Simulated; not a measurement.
Structure relaxation of VSe2

Theory: DFT PBE, scalar-relativistic, plane waves, PAW. Cutoff 420 eV, Γ-centred k mesh, Gaussian smearing, collinear spin, first started from parallel moments.

A relaxed cell is given with its space group left out.

```
CELL_PARAMETERS angstrom
4.65977 0.00000 0.00000
-2.32988 4.03548 0.00000
0.00000 0.00000 3.13380
ATOMIC_POSITIONS crystal
V 0.00000 0.00000 0.00000
Se 0.33333 0.66667 0.50000
Se 0.66667 0.33333 0.50000
```

Formation energies are uncorrected and refer to the elements' standard structures at the same level.

**Question.** What space group does it have?

**Answer.** P6/mmm (No. 191). Conventional cell: a = 4.660 Å, c = 3.134 Å. V is coordinated by 12 Se at 3.11 Å and 2 V at 3.13 Å; Se has 3 Se at 2.69 Å, 6 V at 3.11 Å and 2 Se at 3.13 Å.

**Question.** What is its formation energy per atom?

**Answer.** 0.53 eV/atom.

**Question.** Is it a metal?

**Answer.** Yes, bands cross the Fermi level on the 12×12×14 mesh.

**Question.** What net moment does it keep?

**Answer.** 0.90 μB per atom, with site moments up to 2.72 μB.

The final run used a 12×12×14 mesh on its 3-atom cell and 0.10 eV smearing. For metals, differences of a few meV/atom aren't resolved. The cell came from a trial start, so VSe2 may not exist in this structure.

Cost: 4 runs of about 3 core-minutes in all, on AMD EPYC 7B13 (Zen 3) (shared hosts).